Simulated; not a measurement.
B4SbP3 as one 8-atom ordering (Cm) on the zincblende lattice at its r2SCAN geometry, run in a plane-wave code at 4 levels of theory. The calculation is non-magnetic, and the structure need not be a phase that has been made.

The PBE+SOC input:
```yaml
crystal:
  lattice:
    - [5.5235518223, -1.6642905795, 0.0040819809]
    - [5.5235518223, 1.6642905795, 0.0040819809]
    - [-1.0000851574, 0.0, 5.7050153885]
  atoms:
    - { symbol: P, position: [0.0047567696, 0.0047567696, 0.0085843512] }
    - { symbol: P, position: [0.4983315464, 0.4983315464, 0.4931642283] }
    - { symbol: P, position: [0.7479521294, 0.7479521294, 0.2515698921] }
    - { symbol: Sb, position: [0.2499600804, 0.2499600804, 0.7487110844] }
    - { symbol: B, position: [0.4554747493, 0.4554747493, 0.8180932485] }
    - { symbol: B, position: [0.93257421, 0.93257421, 0.3123443063] }
    - { symbol: B, position: [0.1845698634, 0.1845698634, 0.0876969397] }
    - { symbol: B, position: [0.6763806516, 0.6763806516, 0.5298359496] }
kpoints:
  mp_grid: { grid: [8, 8, 4] }
  band_path:
    path:
      - [0.0, 0.0, 0.0]
      - [-0.2733880377, 0.2733880377, 0.0]
      - [0.2733880377, 0.7266119623, 0.0]
      - [0.5, 0.5, 0.0]
      - [0.5, 0.5, -0.5]
      - [0.2657182036, 0.7342817964, -0.5]
      - [-0.2657182036, 0.2657182036, -0.5]
      - [0.0, 0.0, -0.5]
      - [0.0, 0.5, -0.5]
      - [0.414062, 0.414062, -0.182292]
      - [0.375, 0.375, -0.25]
    npoints: 1
hamiltonian:
  xc: pbe
scf:
  occupations: { method: fermi_dirac, width: 0.02 }
  n_extra_bands: 12
magnetization:
  noncollinear: true
  spin_orbit: true
output:
  forces: true
  stress: true
  eigenvalues: true
  write_density: true
  write_potential: true
  elf: true
  volumetric_format: npy
```

Main results, then, where recorded, the levels near the gap in eV from the Fermi energy (columns number the bands from 0), one row a point of the path (Γ, C, C₂, Y₂, M₂, D, D₂, A, L₂, (0.414, 0.414, -0.182), (3/8, 3/8, -1/4)):
```
Crystal: 8 atoms, lattice volume = 104.904 Å³
Symmetry: 2 space group operations + 2 with time reversal
Magnetic group: BNS 8.33 (UNI 40)
```
```
Basis set: ecut = 420 eV, 2065 PW (Γ)
k-points: 78 of 256 (time reversal used)
SCF 1 converged in 8 iterations: F = -9378.648296 eV  dr2 = 4.95e-8
Free energy (F): -9378.648296 eV
Fermi energy:    10.626210 eV
--- Forces (eV/Å), atoms counted from 1 ---
  atom   1  P     -0.03925      0.00000      0.00176
  atom   2  P     -0.04414      0.00000    -0.01304
  atom   3  P       0.04464      0.00000    -0.03363
  atom   4  Sb      0.03285      0.00000      0.04036
  atom   5  B       0.07398      0.00000      0.01466
  atom   6  B       0.00645      0.00000    -0.00365
  atom   7  B     -0.02131      0.00000      0.06714
  atom   8  B     -0.05323      0.00000    -0.07360
--- Stress (GPa, compression-positive) ---
        1.280333       0.000000       0.028920
        0.000000       1.287744       0.000000
        0.028919       0.000000       1.286073
  P = ⅓ Tr σ = 1.2847 GPa (12.847 kbar)
```
```tsv
band_34	band_35	band_36	band_37	band_38	band_39	band_40	band_41	band_42	band_43	band_44	band_45	band_46	band_47
-2.429	-2.429	-0.982	-0.982	-0.716	-0.716	-0.297	-0.297	1.233	1.233	1.609	1.609	2.145	2.145
-5.008	-4.973	-4.075	-4.041	-3.740	-3.707	-2.708	-2.707	1.493	1.508	1.681	1.702	2.438	2.457
-5.008	-4.973	-4.075	-4.041	-3.740	-3.707	-2.708	-2.707	1.493	1.508	1.681	1.702	2.438	2.457
-2.346	-2.346	-2.306	-2.306	-1.388	-1.388	-0.735	-0.735	0.377	0.377	0.731	0.731	2.083	2.083
-3.715	-3.715	-3.293	-3.293	-2.416	-2.416	-0.921	-0.921	0.932	0.932	1.282	1.282	2.563	2.563
-4.154	-4.150	-3.588	-3.524	-3.217	-3.177	-2.461	-2.435	0.589	0.600	0.720	0.727	1.821	1.829
-4.154	-4.150	-3.588	-3.524	-3.217	-3.177	-2.461	-2.435	0.589	0.600	0.720	0.727	1.821	1.829
-3.072	-3.072	-2.568	-2.568	-2.201	-2.201	-1.466	-1.466	1.500	1.500	1.780	1.780	1.899	1.899
-4.206	-4.206	-3.526	-3.526	-2.477	-2.477	-2.201	-2.201	0.351	0.351	0.718	0.718	1.154	1.154
-3.039	-3.029	-2.459	-2.453	-2.149	-2.059	-0.645	-0.640	0.288	0.289	1.183	1.185	2.349	2.356
-3.220	-3.136	-2.675	-2.530	-2.510	-2.495	-0.637	-0.632	0.313	0.315	1.488	1.489	2.238	2.247
```

PBE+SOC gives an indirect gap of 0.58 eV, from Γ to k = (0.414, 0.414, -0.182); the least direct gap is 0.93 eV at k = (0.414, 0.414, -0.182).

Q: In the first input these blocks are replaced (the band path and keys that only write files left aside):
```yaml
hamiltonian:
  xc: r2scan
scf:
  occupations: { method: fixed }
  n_extra_bands: 6
```
(magnetization left out)
What comes out?

A:
```
Basis set: ecut = 500 eV, 2637 PW (Γ)
k-points: 78 of 256 (time reversal used)
SCF 1 converged in 6 iterations: F = -9404.310556 eV  dr2 = 8.96e-8
Free energy (F): -9404.310556 eV
Fermi energy:    10.319655 eV
--- Forces (eV/Å), atoms counted from 1 ---
  atom   1  P       0.00086      0.00000    -0.00274
  atom   2  P       0.00147      0.00000      0.00099
  atom   3  P     -0.00131      0.00000      0.00319
  atom   4  Sb      0.00215      0.00000    -0.00385
  atom   5  B     -0.00207      0.00000      0.00104
  atom   6  B     -0.00155      0.00000      0.00123
  atom   7  B     -0.00026      0.00000    -0.00007
  atom   8  B       0.00065      0.00000      0.00014
--- Stress (GPa, compression-positive) ---
       -0.026649       0.000000       0.011879
        0.000000       0.018688       0.000000
        0.011876       0.000000      -0.002510
  P = ⅓ Tr σ = -0.0035 GPa (-0.035 kbar)
```
```tsv
band_17	band_18	band_19	band_20	band_21	band_22	band_23
-2.266	-0.688	-0.424	0.000	1.716	2.106	2.658
-4.939	-3.969	-3.625	-2.558	2.003	2.194	2.990
-4.939	-3.969	-3.625	-2.558	2.003	2.194	2.990
-2.166	-2.124	-1.134	-0.476	0.804	1.229	2.636
-3.618	-3.156	-2.245	-0.662	1.397	1.762	3.138
-4.067	-3.422	-3.073	-2.290	1.046	1.187	2.351
-4.067	-3.422	-3.073	-2.290	1.046	1.187	2.351
-2.937	-2.392	-1.996	-1.248	2.000	2.283	2.389
-4.134	-3.414	-2.290	-2.044	0.778	1.217	1.637
-2.881	-2.286	-1.902	-0.366	0.724	1.689	2.896
-3.040	-2.396	-2.364	-0.356	0.750	2.004	2.776
```
With r2SCAN the valence top lies at Γ and the conduction bottom at k = (0.414, 0.414, -0.182), 0.72 eV higher; the smallest vertical gap, at k = (0.414, 0.414, -0.182), is 1.09 eV. The mean stress is close to zero (0.00 GPa).

Q: Another run on the same cell gave
```
Basis set: ecut = 420 eV, 2065 PW (Γ)
k-points: 24 of 64 (time reversal used)
SCF 1 stopped early in 5 iterations: F = -9376.113538 eV  dr2 = 3.32e-6
SCF 2 stopped early in 7 iterations: F = -9382.630174 eV  dr2 = 5.09e-6
hybrid outer 1: dexx = +1.349e-2 eV, tail = 3.48e-5 eV
SCF 3 converged in 5 iterations: F = -9382.630116 eV  dr2 = 1.67e-9
hybrid outer 2: dexx = +6.719e-7 eV, tail = 6.77e-9 eV, Δε = 8.55e-4 eV, ΔF = 2.76e-3 eV/Å
Free energy (F): -9382.630116 eV
Fermi energy:    9.980863 eV
--- Forces (eV/Å), atoms counted from 1 ---
  atom   1  P     -0.01446      0.00000    -0.01201
  atom   2  P     -0.01740      0.00000    -0.03387
  atom   3  P     -0.01974      0.00000    -0.01873
  atom   4  Sb    -0.01934      0.00000    -0.03822
  atom   5  B     -0.01021      0.00000      0.02432
  atom   6  B       0.02549      0.00000      0.02166
  atom   7  B       0.03440      0.00000      0.00531
  atom   8  B       0.02124      0.00000      0.05152
--- Stress (GPa, compression-positive) ---
       -1.841156       0.000000      -0.039051
        0.000000      -0.467444       0.000000
       -0.039055       0.000000      -1.917655
  P = ⅓ Tr σ = -1.4088 GPa (-14.088 kbar)
```
```tsv
band_17	band_18	band_19	band_20	band_21	band_22	band_23
-2.354	-0.707	-0.423	0.000	2.273	2.672	3.304
-5.126	-4.107	-3.739	-2.613	2.515	2.717	3.547
-5.126	-4.107	-3.739	-2.613	2.515	2.717	3.547
-2.243	-2.174	-1.129	-0.466	1.312	1.703	3.213
-3.757	-3.226	-2.332	-0.672	1.946	2.300	3.732
-4.206	-3.508	-3.173	-2.333	1.550	1.678	2.875
-4.206	-3.508	-3.173	-2.333	1.550	1.678	2.875
-3.035	-2.464	-2.013	-1.266	2.574	2.859	2.997
-4.273	-3.522	-2.353	-2.087	1.273	1.682	2.172
-2.952	-2.371	-1.921	-0.365	1.226	2.187	3.506
-3.107	-2.452	-2.432	-0.359	1.256	2.519	3.376
```
Which level of theory and mesh gave it?

A: It is HSE06, judged by the exchange loop and the size of the gap (a near hybrid could fit too), on 4×4×4; the blocks that differ from the first input, but for the band path:
```yaml
kpoints:
  mp_grid: { grid: [4, 4, 4] }
hamiltonian:
  xc: hse06
scf:
  occupations: { method: fixed }
  n_extra_bands: 6
```
(magnetization left out)
The HSE06 gap is indirect, 1.23 eV (Γ to k = (0.414, 0.414, -0.182)), below the direct gap of 1.59 eV at k = (0.414, 0.414, -0.182). The mean pressure at these positions is -1.4 GPa, compression counted positive. (The program warns that its thresholds are loose for a hybrid's stress.)

Q: Another run on the same cell gave
```
Basis set: ecut = 420 eV, 2065 PW (Γ)
k-points: 24 of 64 (time reversal used)
SCF 1 stopped early in 5 iterations: F = -9376.114041 eV  dr2 = 3.31e-6
SCF 2 stopped early in 6 iterations: F = -9382.584814 eV  dr2 = 4.35e-6
hybrid outer 1: dexx = +2.093e-2 eV, tail = 4.16e-5 eV
SCF 3 converged in 6 iterations: F = -9382.584816 eV  dr2 = 7.00e-10
hybrid outer 2: dexx = +2.090e-6 eV, tail = 9.92e-9 eV, Δε = 1.34e-3 eV, ΔF = 7.82e-3 eV/Å
Free energy (F): -9382.584816 eV
Fermi energy:    9.640474 eV
--- Forces (eV/Å), atoms counted from 1 ---
  atom   1  P     -0.01286      0.00000    -0.00949
  atom   2  P     -0.01625      0.00000    -0.03435
  atom   3  P     -0.02461      0.00000    -0.01857
  atom   4  Sb    -0.02103      0.00000    -0.03936
  atom   5  B     -0.01893      0.00000      0.02213
  atom   6  B       0.02795      0.00000      0.02109
  atom   7  B       0.03930      0.00000    -0.00341
  atom   8  B       0.02645      0.00000      0.06196
--- Stress (GPa, compression-positive) ---
       -1.930277       0.000000      -0.038809
        0.000000      -0.593101       0.000000
       -0.038814       0.000000      -2.008729
  P = ⅓ Tr σ = -1.5107 GPa (-15.107 kbar)
```
```tsv
band_17	band_18	band_19	band_20	band_21	band_22	band_23
-2.387	-0.703	-0.412	0.000	2.975	3.374	3.999
-5.189	-4.150	-3.777	-2.637	3.207	3.412	4.241
-5.189	-4.150	-3.777	-2.637	3.207	3.412	4.241
-2.273	-2.192	-1.134	-0.482	2.004	2.396	3.909
-3.806	-3.261	-2.362	-0.693	2.643	2.997	4.439
-4.253	-3.549	-3.207	-2.353	2.238	2.367	3.577
-4.253	-3.549	-3.207	-2.353	2.238	2.367	3.577
-3.075	-2.490	-2.033	-1.296	3.279	3.557	3.695
-4.315	-3.556	-2.375	-2.104	1.961	2.368	2.865
-2.981	-2.404	-1.936	-0.377	1.910	2.883	4.213
-3.142	-2.487	-2.458	-0.371	1.939	3.217	4.083
```
Which level of theory and mesh gave it?

A: It is PBE0, judged by the exchange loop and the size of the gap (a near hybrid could fit too), on 4×4×4; the blocks that differ from the first input, but for the band path:
```yaml
kpoints:
  mp_grid: { grid: [4, 4, 4] }
hamiltonian:
  xc: pbe0
scf:
  occupations: { method: fixed }
  n_extra_bands: 6
```
(magnetization left out)
With PBE0 the valence top lies at Γ and the conduction bottom at k = (0.414, 0.414, -0.182), 1.91 eV higher; the smallest vertical gap, at k = (0.414, 0.414, -0.182), is 2.29 eV. The mean pressure at these positions is -1.5 GPa, compression counted positive. The stress of a hybrid is loosely converged here.

Small level splittings and stresses of the hybrids carry the error of their coarser meshes.

Totals of different functionals, or with and without spin-orbit coupling, can't be compared.

Only the levels marked +SOC include spin-orbit coupling.

The meshes of the hybrids are coarse, so their gaps aren't converged to the digits shown.

Run times: 7 timed runs behind this (inputs of 8 atoms) took 5.1 to 84 s of wall time each (median 25 s), on 4 threads of Intel Xeon 6975P-C (Granite Rapids). Among them: PBE band structure, 5.1 s; r2SCAN single point, 6.8 s; PBE relaxation, 24 s; r2SCAN relaxation, 26 s; HSE06 single point, 72 s; PBE0 single point, 84 s. Launch command: `dft run input.yaml --threads 4 --pin off --max-ram 6451MiB --backend cpu --events-out ev --progress --plain --runs-dir out`. The times give a sense of scale, and aren't a controlled comparison. The hosts were shared, and the program was a development build.
